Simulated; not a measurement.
All numbers below come from DFT PBE, scalar-relativistic, plane waves, PAW, and for the lanthanide a 4f-in-core norm-conserving potential. Cutoff 630 eV, Γ-centred meshes of about 0.25 Å⁻¹ or finer for metals and 0.3 Å⁻¹ for insulators (2π included), Gaussian smearing. No spin polarisation.

Temperature and zero-point effects are left out.

Two forms of DyY2O were relaxed alike.

A.

```cif
data_structure
_symmetry_space_group_name_H-M 'R-3m:H'
_symmetry_Int_Tables_number 166
_cell_length_a 3.5165
_cell_length_b 3.5165
_cell_length_c 26.0776
_cell_angle_alpha 90.000
_cell_angle_beta 90.000
_cell_angle_gamma 120.000
_cell_volume 279.27
loop_
_atom_site_label
_atom_site_type_symbol
_atom_site_symmetry_multiplicity
_atom_site_Wyckoff_symbol
_atom_site_fract_x
_atom_site_fract_y
_atom_site_fract_z
_atom_site_occupancy
Y1 Y 6 c 0.33333 0.66667 0.88583 1
Dy1 Dy 3 a 0.00000 0.00000 0.00000 1
O1 O 3 b 0.66667 0.33333 0.83333 1
```

B.

```cif
data_structure
_symmetry_space_group_name_H-M 'P4/nmm:1'
_symmetry_Int_Tables_number 129
_cell_length_a 4.4530
_cell_length_b 4.4530
_cell_length_c 10.7156
_cell_angle_alpha 90.000
_cell_angle_beta 90.000
_cell_angle_gamma 90.000
_cell_volume 212.48
loop_
_atom_site_label
_atom_site_type_symbol
_atom_site_symmetry_multiplicity
_atom_site_Wyckoff_symbol
_atom_site_fract_x
_atom_site_fract_y
_atom_site_fract_z
_atom_site_occupancy
Y1 Y 2 c 0.00000 0.50000 0.23728 1
Y2 Y 2 b 0.00000 0.00000 0.50000 1
Dy1 Dy 2 c 0.00000 0.50000 0.90298 1
O1 O 2 c 0.00000 0.50000 0.44400 1
```

Question: Which is lower in energy, and by how much?

Answer: A is lower, by 87 meV/atom. A has space group R-3m (No. 166), 23.3 Å³/atom and no gap on its mesh; B has space group P4/nmm (No. 129), 26.6 Å³/atom and no gap. Counting Dy or Y atoms around O (for each partner element, those within 1.25 times its shortest distance or 1.15 times the sum of covalent radii, where it is the nearest in units of that sum or under 1.3), A has O 6 and B has O 5. The denser one is the lower, and pressure would at first widen the difference. In A, Y is surrounded by 3 O at 2.45 Å, 9 Y at 3.41–3.52 Å and 3 Dy at 3.60 Å; Dy has 6 Dy at 3.52 Å and 6 Y at 3.60 Å; O has 6 Y at 2.45 Å. In B, Y on a site of symmetry 4mm is surrounded by 1 O at 2.22 Å, 5 Dy at 3.49–3.58 Å and 4 Y at 3.59 Å; around Dy lie 5 Y at 3.49–3.58 Å and 4 Dy at 3.77 Å; O has 5 Y at 2.22–2.31 Å; 1 more site not described. Both come from trial cells of a structure search, whose lowest cell (Immm, 23.3 Å³/atom) lies 34 meV/atom below the lower of the two.

In R-3m an odd number of valence electrons (the lanthanide is held trivalent, its 4f shell in the core) allows no gap without spin; another valence of the lanthanide, a larger cell or a magnetic state could open one. Cells relaxed within their symmetry can be saddle points. Some candidate types were left out of the draw beforehand, so a known form may be missing.

The lanthanide is trivalent by construction, without f bands, f moments or other valences.

Timing: 3 of the runs behind this (PBE cell relaxation; inputs of 4 to 8 atoms) needed 79 s to 3.2 min of wall time each, on one thread of Intel Xeon 6975P-C (Granite Rapids). Launch command: `dft run input.yaml --threads 1 --pin off --max-ram 2816MiB --backend cpu --events-out ev --progress --plain --runs-dir out`. The hosts were shared with other jobs. The program was a development build.
